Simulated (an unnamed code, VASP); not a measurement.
Two plane-wave programs on CuO

The input INCAR:

```
SYSTEM = CuO
  PREC = Accurate
  ENCUT = 520
  EDIFF = 1E-6
  ISMEAR = -1
  SIGMA = 0.05
  LREAL = .FALSE.
  LASPH = .TRUE.
  NELM = 100
  ALGO = Normal
  ISIF = 2
  LWAVE = .FALSE.
  LCHARG = .TRUE.
  GGA = PE
  LELF = .TRUE.
  LVHAR = .TRUE.
  NBANDS = 25
```

File KPOINTS:

```
Automatic mesh
0
G
  8 8 6
  0 0 0
```

The input POSCAR:

```
CuO
1.0
    3.1106712801      0.0000000000      0.0000000000
    0.0000000000      3.1106712801      0.0000000000
    0.0000000000      0.0000000000      4.5546168319
Cu O
2 2
Direct
    0.0000000000      0.0000000000      0.0000000000
    0.5000000000      0.5000000000      0.0000000000
    0.5000000000      0.0000000000      0.2670000000
    0.0000000000      0.5000000000      0.7330000000
```

File input.yaml:

```yaml
crystal:
  lattice:
    - [3.1106712801, 0.0, 0.0]
    - [0.0, 3.1106712801, 0.0]
    - [0.0, 0.0, 4.5546168319]
  atoms:
    - { symbol: Cu, position: [0.0, 0.0, 0.0] }
    - { symbol: Cu, position: [0.5, 0.5, 0.0] }
    - { symbol: O, position: [0.5, 0.0, 0.267] }
    - { symbol: O, position: [0.0, 0.5, 0.733] }
hamiltonian:
  xc: pbe
  pseudopotentials: { kind: paw }
kpoints:
  mp_grid: { grid: [8, 8, 6] }
scf:
  occupations: { method: fermi_dirac, width: 0.05 }
output:
  forces: true
  stress: true
  eigenvalues: true
  write_density: true
  write_potential: true
  elf: true
  volumetric_format: npy
```

The cell was built by a generator and needn't be a form met in nature.

Alike in both runs: task single point; functional PBE; k mesh 8 × 8 × 6; occupations fermi-dirac, width 0.05 eV; no spin polarisation.

|  | VASP | unnamed code |
| --- | --- | --- |
| version | VASP 6.6.1 | unnamed code |
| potentials or method | VASP PAW PBE potentials, release 64 (Cu, O) | unnamed-code PAW |
| plane-wave cutoff (eV) | 520 | 420 |
| valence electrons in the cell | 34 | 50 |

|  | VASP | unnamed code | unnamed code less VASP |
| --- | --- | --- | --- |
| gap on the k mesh at the Fermi level (eV) | none | none | - |
| rms of the force components (eV/Å) | 0.006 | 0.037 | +0.0306 |

Atom by atom the forces differ by 0.043 eV/Å (rms over components). A gap of «none» marks a metal or a gap that the smearing closes. The functional is the same, so the differences come from potentials, cutoffs and numerics. The two sets of potentials don't hold the same shells in valence.

Caveats: the run has no spin polarisation; semilocal functionals often make such compounds metallic where correlation or magnetic order opens a gap, which also shifts bond lengths.

Cost of the runs:

|  | VASP | unnamed code |
| --- | --- | --- |
| wall time | not given | 6.4 s |
| run on | 1 core | 2 threads |
| processor | Intel Xeon 6975P-C (Granite Rapids) | AMD EPYC (Zen 3) |
| launch command | `mpirun -np 1 vasp_std > vasp.out` | `dft run input.yaml --threads 2 --pin off --max-ram 5632MiB --backend cpu --events-out ev --progress --plain --runs-dir out` |

Each time is that of a single run on a shared host, so it is rough. A run may also have computed things that aren't shown. The unnamed code was a development build. These times show the scale of the cost.
